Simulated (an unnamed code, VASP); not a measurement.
PbS2 in VASP and in the unnamed code

```
Pb S
1.0
     3.72582    0.00000    0.00000
    -1.86291    3.22665    0.00000
     0.00000    0.00000   32.00000
Pb S
1 2
Direct
  0.00000 0.00000 0.50000
  0.33333 0.66667 0.55249
  0.33333 0.66667 0.44751
```

The cell was built by a generator and needn't be a form met in nature.

Alike in both runs: functional PBE; dispersion D3(BJ); k mesh 9 × 9 × 1; occupations gaussian, width 0.1 eV; no spin polarisation.

The unnamed code relaxed the structure, and its values are those at the end. VASP's run is a single point on that final structure, the one shown.

|  | VASP | unnamed code |
| --- | --- | --- |
| version | VASP 6.6.1 | unnamed code |
| potentials or method | VASP PAW PBE potentials, release 64 (Pb_d, S) | scalar-relativistic, plane waves, PAW |
| plane-wave cutoff (eV) | 520 | 420 |
| valence electrons in the cell | 26 | 26 |

The unnamed code gave:

* gap on the k mesh at the Fermi level (eV): 0.20
* least direct gap on the mesh (eV): 0.42

Task: Estimate VASP's values.

Result: gap on the k mesh at the Fermi level (eV): 0.19; least direct gap on the mesh (eV): 0.42.

Caveats: spin-orbit coupling is left out, which as a rule narrows the gap of such compounds by several tenths of an eV.
